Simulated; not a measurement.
Level of theory: DFT PBE, scalar-relativistic, plane waves, PAW. Settings: cutoff 420 eV, Γ-centred meshes spaced at most about 0.3 Å⁻¹, and about 0.25 Å⁻¹ or finer for metals (2π included), Gaussian smearing. No spin polarisation.

All energies are static (0 K, no zero-point motion).

Two relaxed structures of LuHf2O2:

A.

```cif
data_structure
_symmetry_space_group_name_H-M 'Cmmm'
_symmetry_Int_Tables_number 65
_cell_length_a 6.5228
_cell_length_b 9.0946
_cell_length_c 2.9444
_cell_angle_alpha 90.000
_cell_angle_beta 90.000
_cell_angle_gamma 90.000
_cell_volume 174.67
loop_
_atom_site_label
_atom_site_type_symbol
_atom_site_symmetry_multiplicity
_atom_site_Wyckoff_symbol
_atom_site_fract_x
_atom_site_fract_y
_atom_site_fract_z
_atom_site_occupancy
Lu1 Lu 2 a 0.00000 0.00000 0.00000 1
Hf1 Hf 4 j 0.50000 0.84648 0.50000 1
O1 O 4 g 0.67265 0.00000 0.00000 1
```

B.

```cif
data_structure
_symmetry_space_group_name_H-M 'P4/mmm'
_symmetry_Int_Tables_number 123
_cell_length_a 3.4270
_cell_length_b 3.4270
_cell_length_c 7.8769
_cell_angle_alpha 90.000
_cell_angle_beta 90.000
_cell_angle_gamma 90.000
_cell_volume 92.51
loop_
_atom_site_label
_atom_site_type_symbol
_atom_site_symmetry_multiplicity
_atom_site_Wyckoff_symbol
_atom_site_fract_x
_atom_site_fract_y
_atom_site_fract_z
_atom_site_occupancy
Lu1 Lu 1 a 0.00000 0.00000 0.00000 1
Hf1 Hf 2 h 0.50000 0.50000 0.66928 1
O1 O 2 e 0.50000 0.00000 0.50000 1
```

**Question.** Which would you expect to be lower, and how large is the difference?

**Answer.** B is lower, by 62 meV/atom. A has space group Cmmm (No. 65), 17.5 Å³/atom and no gap on its mesh; B has space group P4/mmm (No. 123), 18.5 Å³/atom and no gap. Counting O atoms around Hf and Lu (those within 1.25 times the shortest such distance or 1.15 times the sum of covalent radii; the shortest distance is added where it is long for a bond), A has Lu 2, Hf 4 and B has Lu 8 from 4.3 Å, Hf 4. The lower one is the more open, so pressure narrows the difference. Both come from invented guesses. The lowest form computed isn't among them: it has space group Cmmm (No. 65), 18.4 Å³/atom and lies 0.33 eV/atom below the best shown.

Spin–orbit coupling, which can matter for Hf, is left out. In Cmmm, P4/mmm an odd number of electrons in the primitive cell allows no gap without spin; a larger cell or a magnetic state could open one. A magnetic state wasn't ruled out in cells without spin, among them Cmmm, P4/mmm. Cells relaxed within their symmetry can be saddle points. Some types were kept out of the candidates beforehand, so the set may lack a known form.
